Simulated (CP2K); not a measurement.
Runs of CP2K 2026.2 on TiSe. It takes space group Pm-3m (No. 221, cubic). The conventional cell has a = 3.403 Å, b = 3.403 Å, c = 3.403 Å, α = 90.00°, β = 90.00°, γ = 90.00°. Ti (site symmetry m-3m) has 8 Se at 2.95 Å as nearest neighbours. Se (site symmetry m-3m) has 8 Ti at 2.95 Å as nearest neighbours. The cell comes from a database or a generator and needn't be the stable form of this composition.

```csv
task,level,points a segment of the path (NPOINTS),bands added on the path,cutoff of the non-local correlation (Ry),gap on the mesh (eV),pressure (GPa)
single point,PBE,-,-,-,none,(a)
band structure,HLE17,8,2,-,none,-17.7
single point,optB88-vdW,-,-,300,none,-12.8
single point,HLE16,-,-,-,none,(b)
band structure,LDA,8,2,-,none,-19.1
band structure,PBEsol,8,2,-,none,-17.2
single point,BEEF-vdW,-,-,300,none,-12.4
```

Alike in all rows: potentials or basis POTENTIAL_UZH Ti GTH-PBE-q12, Se GTH-PBE-q6; TZVP-MOLOPT-PBE-GTH basis; no spin polarisation; cell as given; k mesh 8 × 8 × 8; smearing fermi-dirac 0.05 eV.

Q: Fill in the values left out.

A: (a) -13.7; (b) -25.2.

Caveats: the basis of atomic orbitals isn't converged, which shifts pressures, moduli and gaps; the potentials were made for another functional, which shifts forces and pressure (some runs); the potentials were made for a functional far from this one (some runs).

A k mesh can miss the band edges, and the runs leave out spin-orbit coupling on Se.

A gap of «none» marks a metal or a gap under the smearing width.

Wall time of the runs with 2 atoms in the input: LDA band structure, 33 s; PBE single point, 35 s; PBEsol band structure, 36 s; optB88-vdW single point, 37 s; BEEF-vdW single point, 37 s; HLE16 single point, 37 s; HLE17 band structure, 80 s. They ran on one thread of Arm Neoverse V2. Launch command of the longest: `OMP_NUM_THREADS=1 cp2k.psmp -i tise_bands.inp -o tise_bands.out`. This isn't a like-for-like benchmark. The hosts were shared, so the times are rough.
